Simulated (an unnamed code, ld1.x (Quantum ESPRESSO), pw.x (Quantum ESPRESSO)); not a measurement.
## Hf: does the ultrasoft potential hold in the solid?

hafnium, ultrasoft, made with ld1.x (Quantum ESPRESSO) 7.5 (LDA (PW92), scalar-relativistic). Core [Xe] 4f14, reference 5d2 6s2 6p0. Waves: 6s (bound): rcut 2.30, rcutus 3.20 bohr; 6s channel at 0.15 Ry: rcut 2.30, rcutus 3.20 bohr; 6p (bound, empty): rcut 2.45, rcutus 3.00 bohr; 6p channel at 0.55 Ry: rcut 2.45, rcutus 3.00 bohr; 5d (bound): rcut 2.25, rcutus 2.95 bohr; 5d channel at 0.15 Ry: rcut 2.25, rcutus 2.95 bohr. Local part: all-electron potential smoothed inside 2.50 bohr (lloc = -2). Core correction: Bessel-smoothed model core, default radius (core density twice the valence density). Augmentation charge: PSQ, inside the norm-conserving radii.

Atomic tests: cutoffs needed: 10 Ry and 12 Ry (the cutoffs (Ry, on a coarse ladder) from which the occupation-weighted sum of valence levels, in a spherical-Bessel basis at the reference potential, stays within 10 and 1 mRy of its value at 400 Ry); ghost test: no extra level below or beside the all-electron valence levels (s, p, d, f tested) (spherical-Bessel basis up to 400 Ry, 20 bohr box); configuration tests: test run stopped at test 2 of 9 (negative rho).

Crystal test: diamond Hf in pw.x 7.5, no spin, 8³ k-points, Fermi–Dirac smearing 0.01 Ry, cutoffs 40/320 Ry. The reference is all-electron LAPW (unnamed code) with the same functional, mesh and smearing; V0 and B0 come from Birch–Murnaghan fits to the pressures at five volumes. Errors are pseudo minus all-electron; Δ is the rms difference of the E(V) curves that follow from these fits, minima aligned, over ±6 % about the mean V0. Mesh and smearing are coarse, so the numbers serve the comparison and aren't converged zero-temperature values; the lattice is a test structure that the element need not adopt.

All-electron: a0 = 6.237 Å (V0 = 30.33 Å³/atom), B0 = 31.2 GPa.

Task: How far does the potential miss the all-electron equation of state?

Result: mean pressure error (GPa): -0.79; a0 (Å): 6.175; a0 error (%): -1.00; B0 error (%): -17.4; Δ (meV/atom): 5.9. The largest radius (3.20 bohr) exceeds half the bond length (2.55 bohr), so the spheres overlap, which is one possible source of error among others. This is a poor potential for the solid. Atomic configuration tests: test run stopped at test 2 of 9 (negative rho).

```csv
V (Å³/atom),P all-electron (GPa),P pseudo (GPa)
28.827,1.72,0.55
29.585,0.80,-0.14
30.344,-0.01,-0.77
31.103,-0.75,-1.35
31.861,-1.42,-1.91
```

Task: At the middle volume, how do free energy and pressure move when the wave cutoff is lowered (ecutrho held at 320 Ry)?

Result:

| cutoff (Ry) | shift of F (meV/atom) | shift of P (GPa) |
| --- | --- | --- |
| 18 | +4.1 | -0.09 |
| 24 | +1.2 | +0.01 |
| 32 | +0.1 | +0.00 |

The run at the middle volume (29 k-points, 8 iterations) took about 14 s on one core of a shared host (Neoverse-V1, 32 threads, 247 GiB, load 24).
